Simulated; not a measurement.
Runs of the program on CuO. Symmetry: Pm-3m, No. 221, cubic system. Conventional cell: a = 2.553 Å, b = 2.553 Å, c = 2.553 Å, α = 90.00°, β = 90.00°, γ = 90.00°. Cu (site symmetry m-3m) is surrounded by 8 O at 2.21 Å. O (site symmetry m-3m) has 8 Cu at 2.21 Å as nearest neighbours. Measurements of this composition are mostly on another form, of space group No. 15.

```csv
level,U,hubbard projectors,double counting,gap on the mesh (eV),pressure (GPa),relaxed volume (Å³/atom)
PBE+U,Cu d U = 8 eV,ortho-atomic (the default),fll (the default),none,0.0,(c)
PBE+U,Cu d U = 6 eV,ortho-atomic (the default),fll (the default),none,0.0,9.44
PBE+U,Cu d U = 1 eV,ortho-atomic (the default),fll (the default),none,0.0,9.18
PBE+U,Cu d U = 5 eV,ortho-atomic (the default),fll (the default),none,0.0,9.37
PBE,-,-,-,none,0.0,(a)
PBE+D3(BJ),-,-,-,none,0.0,8.87
PBE+U,Cu d U = 4 eV,ortho-atomic (the default),fll (the default),none,0.0,9.31
PBE+D3(BJ)-ATM,-,-,-,none,0.0,8.92
PBE+D4,-,-,-,none,0.0,(b)
PBE+U,Cu d U = 3 eV,ortho-atomic (the default),fll (the default),none,0.0,9.26
PBE+U,Cu d U = 2 eV,ortho-atomic (the default),fll (the default),none,0.0,9.22
```

Alike in all rows: task relaxation of cell and atoms; potentials or basis built-in PAW; no spin polarisation; cell relaxed; k mesh 10 × 10 × 10; cutoff (eV) 420; smearing fermi-dirac 0.05 eV.

Estimate the missing entries.

(a) 9.15; (b) 8.93; (c) 9.59.

Caveats: the plane-wave basis is chosen anew once the cell has moved, so the energies of steps on either side of that aren't comparable; an odd number of electrons without spin polarisation forces a metal; a magnetic or distorted state may lie lower; the run has no spin polarisation; U without spin polarisation on a metal has little footing (some runs); semilocal functionals often make such compounds metallic where correlation or magnetic order opens a gap, which also shifts bond lengths (some runs); pairwise dispersion overbinds metals, which lowers pressure and volume (some runs).

A gap of «none» marks a metal or a gap under the smearing width.

Run times: 11 timed runs behind this (inputs of 2 atoms) took 4.5 to 8.1 s of wall time each (median 7.4 s), on 2 threads of Arm Neoverse V2. Of these: PBE+D3(BJ) cell relaxation, 4.5 s; PBE cell relaxation, 4.9 s; PBE+D4 cell relaxation, 6 s; PBE+U cell relaxation (7 runs), 7 to 8.1 s each. Launch command: `dft run input.yaml --threads 2 --pin off --max-ram 5632MiB --backend cpu --events-out ev --progress --plain --runs-dir out`. The times give a sense of scale, and aren't a controlled comparison. The hosts were shared with other jobs. The program was a development build.
